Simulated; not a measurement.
GdB2 in the AlB2-type structure

Level of theory: DFT, r²SCAN, scalar-relativistic, collinear spin; plane waves to 500 eV with PAW datasets, Γ-centred 12×12×8 mesh, 0.05 eV Gaussian smearing. The datasets are the program's generated set soft_2.

```yaml
crystal:
  lattice:
    - [3.29207, 0.00000, 0.00000]
    - [-1.64603, 2.85101, 0.00000]
    - [0.00000, 0.00000, 3.97712]
  atoms:
    - { symbol: Gd, position: [0.00000, 0.00000, 0.00000] }
    - { symbol: B, position: [0.33333, 0.66667, 0.50000] }
    - { symbol: B, position: [0.66667, 0.33333, 0.50000] }
```

The compound is reported in the structure type of the start.

Magnetic state: ferromagnetic, site spin moments Gd 7.11 μB.

Cell and atoms are those of this level's equilibrium.

Path: Γ–M–K–Γ–A–L–H–A | L–M | H–K, with Γ = (0.000, 0.000, 0.000), M = (0.500, 0.000, 0.000), K = (0.333, 0.333, 0.000), A = (0.000, 0.000, 0.500), L = (0.500, 0.000, 0.500), H = (0.333, 0.333, 0.500) in reciprocal vectors of the calculation's cell.

Problem. Is it a metal or an insulator, and if it has a gap, where are the band edges on this path?

Solution. A metal: bands cross the Fermi level.

Levels between -5 and 3 eV from the Fermi level at the path's named points:
```tsv
point	spin	below E_F (eV)	above E_F (eV)
Γ	up	-4.34 -4.28 -4.12 -4.12 -4.08 -4.08 -3.98 -1.53 -1.24 -0.75 -0.75	
Γ	down	-1.19 -0.48 -0.48	0.20 2.20 2.84 2.84 2.91 2.91
M	up	-4.24 -4.21 -4.19 -4.11 -4.03 -4.03 -3.98 -2.83 -1.29 -1.23	
M	down	-2.41 -1.63 -0.01	1.64 2.84 2.89
K	up	-4.18 -4.18 -4.15 -4.05 -4.04 -4.03 -4.03 -1.19 -1.19	2.87 2.87
K	down	-4.82 -1.02 -1.02	2.64 2.64 2.73
A	up	-4.34 -4.21 -4.21 -4.18 -4.03 -4.03 -3.98	0.67 0.67 2.27 2.43 2.43 2.86 2.86
A	down	-4.62	0.07 0.07 2.25 2.71
L	up	-4.19 -4.15 -4.13 -4.08 -4.04 -4.04 -3.90 -2.85 -2.70 -0.35	
L	down	-2.59 -1.70	0.29 2.45 2.85 2.91
H	up	-4.22 -4.14 -4.11 -4.11 -4.05 -4.01 -4.01 -3.33 -1.05 -1.05	
H	down	-3.13 -0.02 -0.02	2.71 2.92 2.92
```

Without a U the 4f levels of Gd lie too near the Fermi level, so their share of the states there, and what hangs on it, is overstated. No spin–orbit coupling, a notable omission for heavy elements. The run wasn't fully tested for a lower electronic state. Site moments are of spin, integrated over atomic spheres.

Run time: the run behind this (3 atoms in its input, 2 SCF iterations) needed 41 s of wall time on 2 threads of Intel Xeon Platinum 8175M (Skylake/Cascade Lake), with a peak memory of 0.67 GiB. Command: `dft run input.yaml --threads 2 --pin off --max-ram 3072MiB --backend cpu --events-out ev --progress --plain --runs-dir out`. The host was shared with other jobs. The program was a development build.
